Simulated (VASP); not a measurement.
Set up this calculation in VASP 6.6.1, as the native input.

```
Task                   : single point
Functional             : PBE
Potentials or basis    : VASP PAW PBE potentials, release 64 (Y_sv, Cl)
Cutoff                 : 520 eV
k mesh                 : 6 × 6 × 6
Occupations            : gaussian, width 0.02 eV
Spin                   : no spin polarisation
Dipole correction      : no
Further INCAR settings : ALGO = Fast; EDIFF = 1e-07; NBANDS = 42
```

The structure of YCl3 lies in POSCAR:

```
YCl3
1.0
    5.5424723903      0.0000000000      0.0000000000
    0.0000000000      5.5424723903      0.0000000000
    0.0000000000      0.0000000000      5.5424723903
Y Cl
2 6
Direct
    0.0000000000      0.0000000000      0.0000000000
    0.5000000000      0.5000000000      0.5000000000
    0.2500000000      0.0000000000      0.5000000000
    0.5000000000      0.7500000000      0.0000000000
    0.7500000000      0.0000000000      0.5000000000
    0.5000000000      0.2500000000      0.0000000000
    0.0000000000      0.5000000000      0.7500000000
    0.0000000000      0.5000000000      0.2500000000
```

The cell was built by a generator and needn't be a form met in nature.

These files were run (other wordings do the same):

INCAR

```
SYSTEM = YCl3
ALGO = Fast
EDIFF = 1E-7
ENCUT = 520
GGA = PE
ISIF = 2
ISMEAR = 0
LASPH = .TRUE.
LCHARG = .FALSE.
LREAL = .FALSE.
LWAVE = .FALSE.
NBANDS = 42
NELM = 80
PREC = Accurate
SIGMA = 0.02
```

KPOINTS

```
k-points
0
G
  6 6 6
  0 0 0
```

Potentials or basis: VASP PAW PBE potentials, release 64 (Y_sv, Cl).

The run is started by

```console
$ cat potpaw_PBE.64/Y_sv/POTCAR potpaw_PBE.64/Cl/POTCAR > POTCAR
$ mpirun -np 1 vasp_std > vasp.out
```

It gave:

```json
{
  "Pressure": "-0.1 GPa",
  "Band gap on the k mesh": "1.41 eV, indirect (least direct gap 1.62 eV)"
}
```

It took 2.9 min on 1 thread of AMD EPYC 9R45 96-Core Processor (Zen 5), on a shared host, peak memory 0.3 GiB.
